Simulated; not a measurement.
Level of theory: DFT PBE, scalar-relativistic, plane waves, PAW, and for the lanthanide a 4f-in-core norm-conserving potential. Settings: cutoff 770 eV, Γ-centred meshes spaced at most about 0.3 Å⁻¹, and about 0.25 Å⁻¹ or finer for metals (2π included), Gaussian smearing. No spin polarisation in the final relaxations.

Temperature and zero-point effects are left out.

Compare these two cells of ErBi, each relaxed at this level.

A.

Space group P6_3/mmc (No. 194). a = 4.431 Å, b = 4.431 Å, c = 7.470 Å, α = 90.00°, β = 90.00°, γ = 120.00°
```tsv
atom	site	symmetry	x	y	z
Er	2a	-3m.	0.0000	0.0000	0.0000
Bi	2c	-6m2	0.3333	0.6667	0.2500
```

B.

Space group Fm-3m (No. 225). a = 6.276 Å, b = 6.276 Å, c = 6.276 Å, α = 90.00°, β = 90.00°, γ = 90.00°
```csv
atom,site,symmetry,x,y,z
Er,4b,m-3m,0.5000,0.0000,0.0000
Bi,4a,m-3m,0.0000,0.0000,0.0000
```

Question: Which would you expect to be lower, and how large is the difference?

Answer: B is lower, by 32 meV/atom. A has the nickel arsenide type, space group P6_3/mmc (No. 194), 31.8 Å³/atom and no gap on its mesh; B has the rock salt type, space group Fm-3m (No. 225), 30.9 Å³/atom and no gap. Counting all near atoms (those within 1.25 times the shortest distance at each site; a plus sign parts nearer from farther groups), A has Er 6+2, Bi 6 and B has Er 6, Bi 6. Both come from invented guesses. The part of the Crystallography Open Database at hand lists ErBi in space group No. 225; sharing a group (Fm-3m) doesn't make a cell the listed structure.

These runs have no spin–orbit coupling, which can matter for Bi. Cells relaxed within their symmetry can be saddle points.

The lanthanide is trivalent by construction, without f bands, f moments or other valences.

Of two of the runs behind this (PBE cell relaxation; inputs of 2 to 4 atoms), the shorter took 1.9 min of wall time and the longer 2.8 min, on one thread of Arm Neoverse V1. Launch command: `dft run input.yaml --threads 1 --pin off --max-ram 2560MiB --backend cpu --events-out ev --progress --plain --runs-dir out`. The hosts were shared, so the times are rough. The program was a development build.
